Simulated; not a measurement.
Before relaxation, H put at a top Gd site (GdAg, Pm-3m (No. 221)):

```xyz
5
Lattice="3.6836 0.0000 0.0000 0.0000 3.6836 0.0000 0.0000 0.0000 24.5254" Properties=species:S:1:pos:R:3 pbc="T T T"
Ag    1.8418    1.8418    8.5000
Gd    0.0000    0.0000   10.3418
Ag    1.8418    1.8418   12.2417
Gd    0.0000    0.0000   13.9083
H     0.0000    0.0000   16.1883
```

Computed with DFT PBE+U, scalar-relativistic, plane waves, PAW. Plane waves to 420 eV, a k mesh through Γ of 7×7×1 on the computed 5-atom cell and Gaussian smearing (0.10 eV); U_eff Gd 6.00 eV on the f shells (Löwdin-orthogonalised atomic orbitals); collinear spin with starting moments 0.0 8.0 0.0 8.1 1.0 μB. The cell repeats along c with a dipole correction in the vacuum.

Atoms 1, 2 (counted from 1) are held. The cell is fixed. Force threshold 0.03 eV/Å.

```json
{"step": "1", "E − E_final (eV)": "0.248", "largest force (eV/Å)": "1.500"}
{"step": "2", "E − E_final (eV)": "0.025", "largest force (eV/Å)": "0.630"}
{"step": "3", "E − E_final (eV)": "0.002", "largest force (eV/Å)": "0.208"}
{"step": "4", "E − E_final (eV)": "0.000", "largest force (eV/Å)": "0.008"}
{"step": "5", "E − E_final (eV)": "0.000", "largest force (eV/Å)": "0.008"}
```

Q: What is the final structure?

A: 
```
CELL_PARAMETERS angstrom
3.68358 0.00000 0.00000
0.00000 3.68358 0.00000
0.00000 0.00000 24.52538
ATOMIC_POSITIONS crystal
Ag 0.50000 0.50000 0.34658
Gd 0.00000 0.00000 0.42168
Ag 0.50000 0.50000 0.49713
Gd 0.00000 0.00000 0.56772
H 0.00000 0.00000 0.64848
```

The state reached may not be the lowest one. Spin-orbit coupling is left out, which matters for the bands of heavy elements.

Wall-clock times: PBE+U single point (2 atoms), 2 s; PBE+U cell relaxation (2 atoms), 14 s; PBE+U relaxation (5 atoms), 57 s. They ran on 4 threads of Arm Neoverse V2. Launch command: `dft run input.yaml --threads 4 --pin off --max-ram 10240MiB --backend cpu --events-out ev --progress --plain --runs-dir out`. The times give a sense of scale, and aren't a controlled comparison. The hosts were shared, so the times are rough. The program was a development build.
